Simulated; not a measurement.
# Structures of Si$_{2}$P$_{3}$: which is lowest?

Plane-wave DFT with scalar-relativistic PAW potentials, cutoff 420 eV, Γ-centred meshes chosen by cell and gap, Gaussian smearing with energies taken to zero width. Every cell was relaxed (cell and atoms) in a run of its own, within the symmetry of its start. Functional: PBE.

Relaxed structures (starts from databases or built by putting these elements on another compound's sites):
A. P-3m1, 5 atoms in the computed cell, a = 3.466 Å, c = 7.774 Å; sites (symmetry × multiplicity) Si 3m. × 2, P -3m. × 1 + 3m. × 2; start: built
B. Pn-3m, 10 atoms in the computed cell, a = 5.655 Å; sites (symmetry × multiplicity) Si .-3m × 4, P -42.m × 6; start: built

Question: Rank them by energy. Could pressure change the order?

Answer:
```tsv
structure	group	E − E(lowest) (meV/atom)	V (Å³/atom)	gap on mesh (eV)
A	P-3m1	0.0	16.17	0.00
B	Pn-3m	287	18.09	0.00
```

A is lowest, 287 meV/atom under B. The lowest is also the densest of these, so pressure wouldn't bring one of the others in at first order. Other structures may lie lower than all of these, and vibrations aren't counted.

Timing: of two timed runs behind this (PBE cell relaxation; inputs of 5 to 10 atoms), the shorter took 56 s of wall time and the longer 71 s, on one thread of Arm Neoverse V2. The hosts were shared with other jobs. The program was a development build.
